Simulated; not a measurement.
## Vibrational response of WC

These are results of DFT PBE, scalar-relativistic, plane waves, PAW, not measurements. Settings: 420 eV plane-wave cutoff, Γ-centred 24×24×20 mesh, Fermi-Dirac smearing of 0.15 eV. No spin polarisation. Phonons by linear response, acoustic sum rule imposed.

The cell, relaxed at this level:
```xyz
2
Lattice="2.9229 0.0000 0.0000 -1.4614 2.5313 0.0000 0.0000 0.0000 2.8457" Properties=species:S:1:pos:R:3 pbc="T T T"
W     0.0000    1.6875    0.0000
C     1.4614    0.8438    1.4229
```

The cell has the tungsten carbide type, in a space group that the Crystallography Open Database lists for this formula; it was reached from a generator's guess. In a metal, frequencies depend on the k mesh and the smearing, soft modes most. Spin–orbit coupling is left out, which matters for heavy elements.

Optical modes at Γ:
```tsv
frequency (cm⁻¹)	degeneracy
565	1
604	2
```

All 3 optical modes at Γ are real: no displacement of atoms at fixed cell lowers the energy to second order. Strains and modes at other wave vectors aren't tested by this run.

The PBE phonon run behind this took 2.1 min of wall time on one thread of Intel Xeon Platinum 8488C (Sapphire Rapids), with a peak memory of 1.6 GiB. Command: `dft run input.yaml --threads 1 --pin off --max-ram 2560MiB --backend cpu --events-out ev --progress --plain --runs-dir out`. The host was shared, and the program was a development build.
